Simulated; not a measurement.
Level of theory: DFT PBE, scalar-relativistic, plane waves, PAW. Settings: cutoff 420 eV, Γ-centred meshes spaced at most about 0.3 Å⁻¹, and about 0.25 Å⁻¹ or finer for metals (2π included), Gaussian smearing. Spin is collinear.

All energies are static (0 K, no zero-point motion).

Compare these two cells of Ta₂MnSb₂O, each relaxed at this level.

A. (parallel moments up to 3.5 μB)

```yaml
crystal:
  lattice:
    - [2.37366, 1.37043, 6.65203]
    - [-2.37366, 1.37043, 6.65203]
    - [0.00000, -2.74086, 6.65203]
  atoms:
    - { symbol: Ta, position: [0.09650, 0.09650, 0.09650] }
    - { symbol: Ta, position: [0.90350, 0.90350, 0.90350] }
    - { symbol: Mn, position: [0.50000, 0.50000, 0.50000] }
    - { symbol: Sb, position: [0.75549, 0.75549, 0.75549] }
    - { symbol: Sb, position: [0.24451, 0.24451, 0.24451] }
    - { symbol: O, position: [0.00000, 0.00000, 0.00000] }
```

B. (parallel moments up to 4.7 μB)

```yaml
crystal:
  lattice:
    - [4.10248, 0.00000, 0.00000]
    - [0.00000, 4.10248, 0.00000]
    - [0.00000, 0.00000, 7.85660]
  atoms:
    - { symbol: Ta, position: [0.50000, 0.00000, 0.50000] }
    - { symbol: Ta, position: [0.00000, 0.50000, 0.50000] }
    - { symbol: Mn, position: [0.00000, 0.00000, 0.00000] }
    - { symbol: Sb, position: [0.50000, 0.50000, 0.77618] }
    - { symbol: Sb, position: [0.50000, 0.50000, 0.22382] }
    - { symbol: O, position: [0.00000, 0.00000, 0.50000] }
```

Question: Which would you expect to be lower, and how large is the difference?

Answer: A is lower, by 47 meV/atom. A has space group R-3m (No. 166), 21.6 Å³/atom and no gap on its mesh; B has space group P4/mmm (No. 123), 22.0 Å³/atom and no gap. Counting Mn, Sb or Ta atoms around O (for each partner element, those within 1.25 times its shortest distance or 1.15 times the sum of covalent radii, where it is the nearest in units of that sum or under 1.3), A has O 2 and B has O 4. In A, Ta is surrounded by 1 O at 1.93 Å, 3 Sb at 2.75 Å, 1 Sb at 2.95 Å and 3 Mn at 3.08 Å; Mn is surrounded by 6 Ta at 3.08 Å and 6 Sb at 3.15 Å; around Sb lie 3 Ta at 2.75 Å, 1 Ta at 2.95 Å, 3 Mn at 3.15 Å and 3 O at 3.26 Å; O is surrounded by 2 Ta at 1.93 Å and 6 Sb at 3.26 Å. In B, around Ta lie 2 O at 2.05 Å, 4 Ta at 2.90 Å and 4 Sb at 2.99 Å; Mn has 8 Sb at 3.39 Å; around Sb lie 4 Ta at 2.99 Å and 4 Mn at 3.39 Å; O has 4 Ta at 2.05 Å. Both come from invented guesses. The lowest form computed isn't among them: it has space group P4mm (No. 99), 18.2 Å³/atom and lies 14 meV/atom below the best shown. The two hold different spin states, and a Hubbard U can change their order.

These runs have no spin–orbit coupling, which can matter for Sb and Ta. No Hubbard U is applied to the 3d shell of Mn. The magnetic state reached may not be the lowest. Cells relaxed within their symmetry can be saddle points. Some types were kept out of the candidates beforehand, so the set may lack a known form.
